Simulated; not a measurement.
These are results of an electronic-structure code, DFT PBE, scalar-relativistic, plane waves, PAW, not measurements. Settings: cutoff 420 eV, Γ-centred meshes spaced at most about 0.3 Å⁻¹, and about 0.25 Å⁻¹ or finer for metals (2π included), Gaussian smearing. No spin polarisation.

Each guess is relaxed in cell and atoms at zero pressure, on a coarse mesh first where it starts far from rest and then on a converged one. The steps can't lower the symmetry of the start, but it can rise. Energies are static (0 K, no zero-point motion).

Two unrelaxed guesses for LiBeS3:

A.

```yaml
crystal:
  lattice:
    - [4.18228, 0.00000, 0.00000]
    - [0.00000, 4.18228, 0.00000]
    - [0.00000, 0.00000, 4.18228]
  atoms:
    - { symbol: Li, position: [0.50000, 0.50000, 0.48238] }
    - { symbol: Be, position: [0.00000, 0.00000, 0.98238] }
    - { symbol: S, position: [0.00000, 0.50000, 0.00000] }
    - { symbol: S, position: [0.50000, 0.00000, 0.00000] }
    - { symbol: S, position: [0.00000, 0.00000, 0.50000] }
```

B.

```yaml
crystal:
  lattice:
    - [4.30618, 0.00000, 0.00000]
    - [0.00000, 4.30618, 0.00000]
    - [0.00000, 0.00000, 4.16757]
  atoms:
    - { symbol: Li, position: [0.00000, 0.00000, 0.00000] }
    - { symbol: Be, position: [0.50000, 0.50000, 0.50000] }
    - { symbol: S, position: [0.50000, 0.50000, 0.00000] }
    - { symbol: S, position: [0.00000, 0.50000, 0.57747] }
    - { symbol: S, position: [0.50000, 0.00000, 0.42253] }
```

Problem. Do they relax into the same structure? If not, which is lower?

Solution. No. B ends lower, by 59 meV/atom. A: P4mm at 14.6 Å³/atom → P4mm at 17.9 Å³/atom; B: P-4m2 at 15.5 Å³/atom → P-4m2 at 16.9 Å³/atom. Counting S atoms around Be and Li (those within 1.25 times the shortest such distance or 1.15 times the sum of covalent radii; a plus sign parts nearer from farther groups), the end of A has Li 4, Be 2+4 and the end of B has Li 4+4, Be 2+4. End of A. Conventional cell: a = 4.614 Å, c = 4.203 Å. Li has 4 S at 2.43 Å; Be is surrounded by 2 S at 2.07–2.14 Å and 4 S at 2.34 Å; S on a site of symmetry 2mm is surrounded by 2 Be at 2.34 Å and 2 Li at 2.43 Å; 1 more site not described. End of B. Conventional cell: a = 4.425 Å, c = 4.323 Å. Li is surrounded by 4 S at 2.57 Å and 4 S at 3.13 Å; Be is surrounded by 2 S at 2.16 Å and 4 S at 2.37 Å; S on a site of symmetry -4m2 has 2 Be at 2.16 Å and 4 S at 2.57 Å; 1 more site not described.

Ends held by symmetry can be saddle points. Neither end is the lowest form computed: that has space group P4mm (No. 99) and lies 297 meV/atom below the better end. In P-4m2, P4mm an odd number of electrons in the primitive cell allows no gap without spin; a larger cell or a magnetic state could open one. Some types were kept out of the candidates beforehand, so the set may lack a known form.
